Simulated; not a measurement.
MgSe built on the zincblende prototype, 2 atoms and 26 valence electrons in a cell of about 53 Å³, was run 20 times, each time on 2 threads of Intel(R) Xeon(R) Platinum 8375C CPU @ 2.90GHz (Ice Lake), on a shared host. The times are single readings and vary with the host's load.

| run | k mesh | irreducible k | cutoff (eV) | plane waves | bands | SCF iterations | wall time | peak host memory (GiB) |
| --- | --- | --- | --- | --- | --- | --- | --- | --- |
| relaxation, PBE | 8×8×8 | 29 | 420 | 1067 | 17 | 28 | ? | ? |
| relaxation, r2SCAN | 6×6×6 | 16 | 500 | 1363 | 17 | 15 | 6.4 s | 0.51 |
| bands, PBE | 8×8×8 | 29 | 420 | 965 | 17 | 6 | ? | ? |
| single point, r2SCAN | 8×8×8 | 29 | 500 | 1363 | 17 | 6 | 3.2 s | 0.51 |
| single point, HSE06 | 6×6×6 | 16 | 420 | 965 | 17 | 11 | ? | ? |
| single point, PBE+SOC | 8×8×8 | 29 | 420 | 965 | 34 | 7 | ? | ? |
| single point, PBE0 | 6×6×6 | 16 | 420 | 965 | 17 | 12 | 63 s | 1.5 |
| single point, LDA | 8×8×8 | 29 | 420 | 965 | 17 | 6 | ? | ? |
| G0W0, PBE, 156 empty bands, 120 eV | 4×4×4 | 8 | 420 | 965 | 17 | 7 | 17 s | 0.49 |
| relaxation, PBEsol | 6×6×6 | 16 | 420 | 965 | 17 | 20 | ? | ? |
| Γ phonons, PBEsol | 6×6×6 | 46 | 420 | 965 | 17 | 10 | ? | ? |
| field response, r2SCAN | 6×6×6 | 46 | 500 | 1363 | 17 | 10 | ? | ? |
| field response, PBE | 6×6×6 | 46 | 420 | 965 | 17 | 10 | 15 s | 0.52 |
| G0W0, PBE, 389 empty bands, 220 eV | 4×4×4 | 8 | 420 | 965 | 17 | 7 | 120 s | 0.71 |
| single point, DDH-PBE0 | 6×6×6 | 16 | 420 | 965 | 17 | 12 | 70 s | 1.6 |
| relaxation, LDA | 6×6×6 | 16 | 420 | 965 | 17 | 19 | 4.5 s | 0.36 |
| single point, HSE06+SOC | 4×4×4 | 8 | 420 | 965 | 34 | 13 | ? | ? |
| relaxation, HSE06 | 4×4×4 | 8 | 420 | 1037 | 17 | 40 | 26 s | 0.74 |
| single point, Hartree-Fock | 6×6×6 | 16 | 420 | 965 | 17 | 18 | ? | ? |
| single point, r2SCANh | 6×6×6 | 16 | 500 | 1363 | 17 | 11 | 98 s | 1.8 |

Q: Estimate the missing times and memories.

A:
```tsv
run	wall time	peak host memory (GiB)
bands, PBE	2 s	0.38
single point, PBE+SOC	7.6 s	0.49
single point, HSE06	63 s	1.5
single point, HSE06+SOC	95 s	1.2
relaxation, PBE	8 s	0.39
field response, r2SCAN	38 s	0.88
Γ phonons, PBEsol	19 s	0.55
single point, Hartree-Fock	85 s	1.5
single point, LDA	1.4 s	0.36
relaxation, PBEsol	3.4 s	0.37
```

Only the levels marked +SOC include spin-orbit coupling.
